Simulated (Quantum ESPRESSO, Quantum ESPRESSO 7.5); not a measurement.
# puckered SnSe, 1 layer, stepped through strain along the second axis

Wanted: a table for puckered SnSe, 1 layer against strain along the second axis, and what can be fitted to it.

Main program and level: Quantum ESPRESSO 7.5; plane-wave DFT, PBE, GBRV ultrasoft pseudopotentials.

## 1. Set-up

The cell holds 4 atoms: 2 Sn and 2 Se. Cell: a = 4.400 Å, b = 4.290 Å, c = 17.794 Å, α = 90.0°, β = 90.0°, γ = 90.0°. It derives from SnSe. Vacuum lies along c.

Set-up: Cell and atoms are first relaxed; each strained cell is then held, the other axis too, and the atoms relax in it. A periodic run with 15 Å of vacuum in the starting cell gives the vacuum levels, and bands follow along a path.

Members -2, -1, 0, 1 and 2 took the same steps and show in the table alone.

## 2. Relaxing cell and ions of the reference

What the set-up leaves free in this member is relaxed.

ref.relax.in

```
&control
  prefix = 'ref.relax'
  outdir = './out'
  pseudo_dir = './pseudo'
  nstep = 80
  forc_conv_thr = 0.0004
  calculation = 'vc-relax'
  etot_conv_thr = 1e-06
/
&system
  ibrav = 0
  nat = 4
  ntyp = 2
  ecutwfc = 50
  ecutrho = 250
  occupations = 'smearing'
  smearing = 'fd'
  degauss = 0.004
/
&electrons
  conv_thr = 1e-09
  mixing_beta = 0.4
  electron_maxstep = 120
  mixing_mode = 'plain'
/
&ions
/
&cell
  cell_dofree = '2Dxy'
  press_conv_thr = 0.3
/
ATOMIC_SPECIES
  Sn  118.7100  sn_pbe_v1.4.uspp.F.UPF
  Se  78.9710  se_pbe_v1.uspp.F.UPF
CELL_PARAMETERS angstrom
  4.40000000000000 0.00000000000000 0.00000000000000
  0.00000000000000 4.29000000000000 0.00000000000000
  0.00000000000000 0.00000000000000 17.79360000000000
ATOMIC_POSITIONS crystal
  Sn  0.060000000000 0.000000000000 0.421499865120
  Se  0.440000000000 0.500000000000 0.427119863322
  Se  0.940000000000 0.000000000000 0.572880136678
  Sn  0.560000000000 0.500000000000 0.578500134880
K_POINTS automatic
  8 8 1 0 0 0
```

Command:

```sh
$ OMP_NUM_THREADS=1 mpirun -n 4 pw.x -nk 4 -in ref.relax.in > ref.relax.out
```

The program printed:

```text
Program PWSCF v.7.5 starts
[citation notice left out]

     Parallel version (MPI & OpenMP), running on       4 processor cores
     Number of MPI processes:                 4
     Threads/MPI process:                     1

     MPI processes distributed on     1 nodes
[...]
Current dimensions of program PWSCF are:
     Max number of different atomic species (ntypx) = 10
     Max number of k-points (npk) =  40000
     Max angular momentum in pseudopotentials (lmaxx) =  4
     Message from routine setup:
     using ibrav=0 with symmetry is DISCOURAGED, use correct ibrav instead

     K-points division:     npool     =       4
     Subspace diagonalization in iterative solution of the eigenvalue problem:
     a serial algorithm will be used

     G-vector sticks info
     --------------------
     sticks:   dense  smooth     PW     G-vecs:    dense   smooth      PW
     Sum        1337    1073    311               151245   108151   16847

     Using Slab Decomposition

     bravais-lattice index     =            0
     lattice parameter (alat)  =       8.3148  a.u.
     unit-cell volume          =    2266.5766 (a.u.)^3
     number of atoms/cell      =            4
     number of atomic types    =            2
     number of electrons       =        40.00
     number of Kohn-Sham states=           24
     kinetic-energy cutoff     =      50.0000  Ry
     charge density cutoff     =     250.0000  Ry
     scf convergence threshold =      1.0E-09
     mixing beta               =       0.4000
     number of iterations used =            8  plain     mixing
     energy convergence thresh.=      1.0E-06
     force convergence thresh. =      4.0E-04
     press convergence thresh. =      3.0E-01
     Exchange-correlation= SLA  PW   PBE  PBE
                           (   1   4   3   4   0   0   0)
     nstep                     =           80

     celldm(1)=   8.314795  celldm(2)=   0.000000  celldm(3)=   0.000000
     celldm(4)=   0.000000  celldm(5)=   0.000000  celldm(6)=   0.000000

     crystal axes: (cart. coord. in units of alat)
               a(1) = (   1.000000   0.000000   0.000000 )
               a(2) = (   0.000000   0.975000   0.000000 )
               a(3) = (   0.000000   0.000000   4.044000 )

     reciprocal axes: (cart. coord. in units 2 pi/alat)
               b(1) = (  1.000000  0.000000  0.000000 )
               b(2) = (  0.000000  1.025641  0.000000 )
               b(3) = (  0.000000  0.000000  0.247280 )

     PseudoPot. # 1 for Sn read from file:
     ./pseudo/sn_pbe_v1.4.uspp.F.UPF
     Pseudo is Ultrasoft + core correction, Zval = 14.0
     Generated by new atomic code, or converted to UPF format
     Using radial grid of  891 points,  6 beta functions with:
                l(1) =   0
                l(2) =   0
                l(3) =   1
                l(4) =   1
                l(5) =   2
                l(6) =   2
     Q(r) pseudized with  8 coefficients,  rinner =    1.350   1.350   1.350
                                                       1.350   1.350

     PseudoPot. # 2 for Se read from file:
     ./pseudo/se_pbe_v1.uspp.F.UPF
     Pseudo is Ultrasoft + core correction, Zval =  6.0
     Generated by new atomic code, or converted to UPF format
     Using radial grid of  877 points,  6 beta functions with:
                l(1) =   0
                l(2) =   0
                l(3) =   1
                l(4) =   1
                l(5) =   2
                l(6) =   2
     Q(r) pseudized with  8 coefficients,  rinner =    1.300   1.300   1.300
                                                       1.300   1.300

     atomic species   valence    mass     pseudopotential
     Sn               14.00   118.71000     Sn( 1.00)
     Se                6.00    78.97100     Se( 1.00)

      4 Sym. Ops. (no inversion) found ( 2 have fractional translation)

   Cartesian axes

     site n.     atom                  positions (alat units)
         1        Sn     tau(   1) = (   0.0600000   0.0000000   1.7045455  )
         2        Se     tau(   2) = (   0.4400000   0.4875000   1.7272727  )
         3        Se     tau(   3) = (   0.9400000   0.0000000   2.3167273  )
         4        Sn     tau(   4) = (   0.5600000   0.4875000   2.3394545  )

     number of k points=    25  Fermi-Dirac smearing, width (Ry)=  0.0040
                       cart. coord. in units 2pi/alat
        k(    1) = (   0.0000000   0.0000000   0.0000000), wk =   0.0312500
        k(    2) = (   0.0000000   0.1282051   0.0000000), wk =   0.0625000
        k(    3) = (   0.0000000   0.2564103   0.0000000), wk =   0.0625000
        k(    4) = (   0.0000000   0.3846154   0.0000000), wk =   0.0625000
        k(    5) = (   0.0000000  -0.5128205   0.0000000), wk =   0.0312500
        k(    6) = (   0.1250000   0.0000000   0.0000000), wk =   0.0625000
        k(    7) = (   0.1250000   0.1282051   0.0000000), wk =   0.1250000
        k(    8) = (   0.1250000   0.2564103   0.0000000), wk =   0.1250000
        k(    9) = (   0.1250000   0.3846154   0.0000000), wk =   0.1250000
        k(   10) = (   0.1250000  -0.5128205   0.0000000), wk =   0.0625000
[...]
k(   25) = (  -0.5000000  -0.5128205   0.0000000), wk =   0.0312500

     Dense  grid:   151245 G-vectors     FFT dimensions: (  48,  48, 180)

     Smooth grid:   108151 G-vectors     FFT dimensions: (  40,  40, 160)

     Estimated max dynamical RAM per process >     272.07 MB

     Estimated total dynamical RAM >     977.52 MB

     Check: negative core charge=   -0.000001

     Initial potential from superposition of free atoms

     starting charge      37.9998, renormalised to      40.0000

     negative rho (up, down):  3.232E-04 0.000E+00
     Starting wfcs are   26 randomized atomic wfcs

     total cpu time spent up to now is        2.6 secs

     per-process dynamical memory:   140.3 Mb

     Self-consistent Calculation

     iteration #  1     ecut=    50.00 Ry     beta= 0.40
     Davidson diagonalization with overlap
     ethr =  1.00E-02,  avg # of iterations =  3.2

     negative rho (up, down):  1.112E-04 0.000E+00

     total cpu time spent up to now is        7.1 secs

     total energy              =    -405.58614030 Ry
     estimated scf accuracy    <       1.25754436 Ry

     iteration #  2     ecut=    50.00 Ry     beta= 0.40
[...]
negative rho (up, down):  2.086E-04 0.000E+00

[...]
total energy              =    -405.77183583 Ry
     estimated scf accuracy    <       0.10556456 Ry

     iteration #  3     ecut=    50.00 Ry     beta= 0.40
[...]
NEW-OLD atomic charge density approx. for the potential
     New effective cutoffs (rho, wfc):  249.72   49.98

     Check: negative core charge=   -0.000001

     negative rho (up, down):  4.539E-04 0.000E+00

     total cpu time spent up to now is      139.3 secs

     per-process dynamical memory:   150.6 Mb

     Self-consistent Calculation

     iteration #  1     ecut=    50.00 Ry     beta= 0.40
     Davidson diagonalization with overlap
     ethr =  1.00E-06,  avg # of iterations = 10.0

     negative rho (up, down):  4.520E-04 0.000E+00

     total cpu time spent up to now is      151.4 secs

     total energy              =    -405.80305793 Ry
     estimated scf accuracy    <       0.00009464 Ry

[...]
iteration #  7     ecut=    50.00 Ry     beta= 0.40
[...]
negative rho (up, down):  4.562E-04 0.000E+00

[...]
End of self-consistent calculation

[...]
the Fermi energy is    -0.0814 ev

!    total energy              =    -405.80308089 Ry
     estimated scf accuracy    <          2.1E-10 Ry
     smearing contrib. (-TS)   =      -0.00000007 Ry
     internal energy E=F+TS    =    -405.80308083 Ry

     The total energy is F=E-TS. E is the sum of the following terms:
     one-electron contribution =    -988.86852539 Ry
     hartree contribution      =     506.87716452 Ry
     xc contribution           =    -145.30580865 Ry
     ewald contribution        =     221.49408870 Ry

     convergence has been achieved in   7 iterations

     negative rho (up, down):  4.562E-04 0.000E+00

     Forces acting on atoms (cartesian axes, Ry/au):

     atom    1 type  1   force =    -0.01810465    0.00000000   -0.00367481
     atom    2 type  2   force =     0.01810465    0.00000000   -0.00040461
     atom    3 type  2   force =     0.01810465    0.00000000    0.00040461
     atom    4 type  1   force =    -0.01810465   -0.00000000    0.00367481

     Total force =     0.036585     Total SCF correction =     0.000063

     Computing stress (Cartesian axis) and pressure

     negative rho (up, down):  4.562E-04 0.000E+00
          total   stress  (Ry/bohr**3)                   (kbar)     P=        1.66
   0.00003578   0.00000000   0.00000000            5.26        0.00        0.00
   0.00000000   0.00001385   0.00000000            0.00        2.04        0.00
   0.00000000   0.00000000  -0.00001585            0.00        0.00       -2.33

     Energy error            =      3.0E-03 Ry
     Gradient error          =      1.8E-02 Ry/Bohr
     Cell gradient error     =      5.3E+00 kbar

     number of scf cycles    =   3
     number of bfgs steps    =   2

     enthalpy           old  =    -405.8000582183 Ry
     enthalpy           new  =    -405.8030808926 Ry

     CASE: enthalpy          _new < enthalpy          _old

     new trust radius        =       0.0500567577 bohr
     new conv_thr            =       0.0000000005 Ry

     new unit-cell volume =   2288.65220 a.u.^3 (   339.14327 Ang^3 )
     density =      1.93580 g/cm^3

CELL_PARAMETERS (angstrom)
   4.426687321   0.000000000   0.000000000
   0.000000000   4.305667893   0.000000000
   0.000000000   0.000000000  17.793600000

ATOMIC_POSITIONS (crystal)
Sn               0.0467075137        0.0000000000        0.4207496252
Se               0.4532924863        0.5000000000        0.4270382651
Se               0.9532924863        0.0000000000        0.5729617349
Sn               0.5467075137        0.5000000000        0.5792503748

[...]
NEW-OLD atomic charge density approx. for the potential
     New effective cutoffs (rho, wfc):  249.69   49.98

     Check: negative core charge=   -0.000001

     negative rho (up, down):  4.617E-04 0.000E+00

     total cpu time spent up to now is      201.2 secs

     per-process dynamical memory:   150.6 Mb

[...]
!    total energy              =    -405.80610092 Ry
[...]
Total force =     0.021958     Total SCF correction =     0.000053
[...]
number of bfgs steps    =   3
[...]
new trust radius        =       0.0698209898 bohr
[...]
!    total energy              =    -405.80795921 Ry
[...]
Total force =     0.007448     Total SCF correction =     0.000068
[...]
number of bfgs steps    =   4
[...]
new trust radius        =       0.0246887458 bohr
[...]
!    total energy              =    -405.80823587 Ry
[...]
Total force =     0.004825     Total SCF correction =     0.000007
[...]
number of bfgs steps    =   5
[...]
new trust radius        =       0.0271659283 bohr
[...]
!    total energy              =    -405.80852806 Ry
[...]
Total force =     0.003647     Total SCF correction =     0.000029
[...]
number of bfgs steps    =   6
[...]
new trust radius        =       0.0407245603 bohr
[...]
!    total energy              =    -405.81008118 Ry
[...]
Total force =     0.002348     Total SCF correction =     0.000004
[...]
number of bfgs steps    =  18
[...]
new trust radius        =       0.0221672257 bohr
[...]
Self-consistent Calculation

     iteration #  1     ecut=    50.00 Ry     beta= 0.40
     Davidson diagonalization with overlap
     ethr =  1.00E-06,  avg # of iterations =  8.2

     negative rho (up, down):  3.929E-04 0.000E+00

     total cpu time spent up to now is     1195.6 secs

     total energy              =    -405.81009142 Ry
     estimated scf accuracy    <       0.00006735 Ry

[...]
iteration # 10     ecut=    50.00 Ry     beta= 0.40
[...]
negative rho (up, down):  3.933E-04 0.000E+00

[...]
End of self-consistent calculation

          k = 0.0000 0.0000 0.0000 ( 13503 PWs)   bands (ev):

   -21.6372 -21.6312 -21.6304 -21.6282 -21.6206 -21.6038 -21.6020 -21.6010
   -21.5879 -21.5862 -13.7306 -12.6877  -6.5292  -5.6205  -3.7942  -3.4948
    -3.3967  -2.2923  -2.2195  -0.9933   1.1550   3.2282   3.3371   3.9735

          k = 0.0000 0.1292 0.0000 ( 13508 PWs)   bands (ev):

   -21.6351 -21.6300 -21.6294 -21.6291 -21.6221 -21.6041 -21.6020 -21.5999
   -21.5889 -21.5866 -13.6599 -12.6734  -6.7815  -5.8923  -3.8110  -3.3842
    -3.1773  -2.2163  -1.8489  -1.0373   1.1862   3.1333   3.4114   3.4530

          k = 0.0000 0.2585 0.0000 ( 13522 PWs)   bands (ev):

   -21.6315 -21.6313 -21.6284 -21.6265 -21.6228 -21.6050 -21.6016 -21.5974
   -21.5917 -21.5874 -13.4614 -12.6590  -7.2721  -6.5274  -3.6464  -3.0487
    -2.7242  -2.0006  -1.1949  -1.1160   1.3550   1.8544   2.3678   3.0730

          k = 0.0000 0.3877 0.0000 ( 13578 PWs)   bands (ev):

   -21.6340 -21.6319 -21.6278 -21.6248 -21.6170 -21.6074 -21.6001 -21.5948
   -21.5943 -21.5889 -13.1810 -12.7162  -7.6101  -7.1745  -3.2619  -2.5615
    -2.4429  -1.8414  -1.2151  -0.3541   0.7262   1.5880   1.7504   2.0203

          k = 0.0000-0.5170 0.0000 ( 13582 PWs)   bands (ev):

   -21.6342 -21.6342 -21.6254 -21.6254 -21.6112 -21.6112 -21.5976 -21.5976
   -21.5913 -21.5913 -12.9011 -12.9011  -7.5816  -7.5816  -2.7773  -2.7773
    -2.0399  -2.0399  -0.6243  -0.6243   0.9474   0.9474   1.5673   1.5673

          k = 0.1274 0.0000 0.0000 ( 13525 PWs)   bands (ev):

   -21.6364 -21.6295 -21.6291 -21.6288 -21.6222 -21.6039 -21.6011 -21.6011
   -21.5882 -21.5873 -13.6627 -12.6774  -6.7968  -5.9072  -3.8147  -3.2817
    -3.2331  -2.1357  -1.8888  -1.0442   1.1823   3.1324   3.4190   3.4813

[...]
-21.6407 -21.6402 -21.6221 -21.6201 -21.6120 -21.6071 -2
[key lines of the parts left out:]
total energy              =    -405.81011188 Ry
the Fermi energy is     0.2299 ev
convergence has been achieved in  10 iterations
```

Wall time 27 min (4 MPI ranks of Arm Neoverse V1, shared host); peak memory 1.1 GiB.

Relaxation path (22 of 25):

```tsv
step	energy less that of the first step (eV)	largest force (eV/Å)	volume (Å³)
1	0.0000	0.7774	335.87
2	-0.0487	0.6253	336.92
3	-0.0898	0.4750	337.91
4	-0.1309	0.2829	339.14
6	-0.1600	0.0780	340.17
7	-0.1640	0.0657	339.32
8	-0.1698	0.0489	337.11
9	-0.1756	0.0863	333.53
10	-0.1784	0.1023	330.62
11	-0.1800	0.0933	329.21
12	-0.1818	0.0598	328.30
14	-0.1825	0.0246	328.77
15	-0.1829	0.0413	328.78
16	-0.1832	0.0533	328.49
17	-0.1837	0.0598	327.95
18	-0.1843	0.0546	327.36
19	-0.1851	0.0333	326.91
20	-0.1855	0.0160	327.02
22	-0.1858	0.0088	327.73
23	-0.1859	0.0068	327.81
24	-0.1859	0.0049	327.74
25	-0.1675	0.0048	327.74
```

```tsv
cell as run	before	after	change
a (Å)	4.400	4.320	-1.8 %
b (Å)	4.290	4.263	-0.6 %
```

The atoms that moved most (Å, along periodic axes as changes of fractional coordinates times the final cell, across vacuum about the mean position):

```tsv
atom	dx	dy	dz	length
Se2	0.187	0.000	-0.056	0.195
Se3	0.187	0.000	0.056	0.195
Sn1	-0.187	0.000	0.025	0.189
Sn4	-0.187	0.000	-0.025	0.189
```

The relaxed structure:

```xyz
4
Lattice="4.3201 0.0000 0.0000 0.0000 4.2635 0.0000 0.0000 0.0000 17.7936" Properties=species:S:1:pos:R:3
Sn    0.0719    0.0000    7.5248
Se    2.0881    2.1317    7.5444
Se    4.2482    0.0000   10.2492
Sn    2.2320    2.1317   10.2688
```

 The last row is no step: it is a fresh SCF in the final cell with a new plane-wave basis, +18 meV from the row before, a sign that the cell is biased by the basis (Pulay stress).

This step gave:

```
free energy  : -5521.3098 eV
Fermi energy : 0.2123 eV
```

(Continued in part 2 of 6.)

[Logs are printed without paths, hosts, clocks, repeated set-up lines and the standing remarks that a program may print on its own settings, such as how far it seeks lower states.]

[Hosts, paths, dates, database ids (printed as entryN), source tags and the programs' standing remarks are cut or masked in the printed files.]

[Maps of the electrostatic potential energy from the unnamed code leave out the sawtooth potential of an applied field or a dipole correction, so their vacuum need not be flat; planar profiles and work functions include it.]
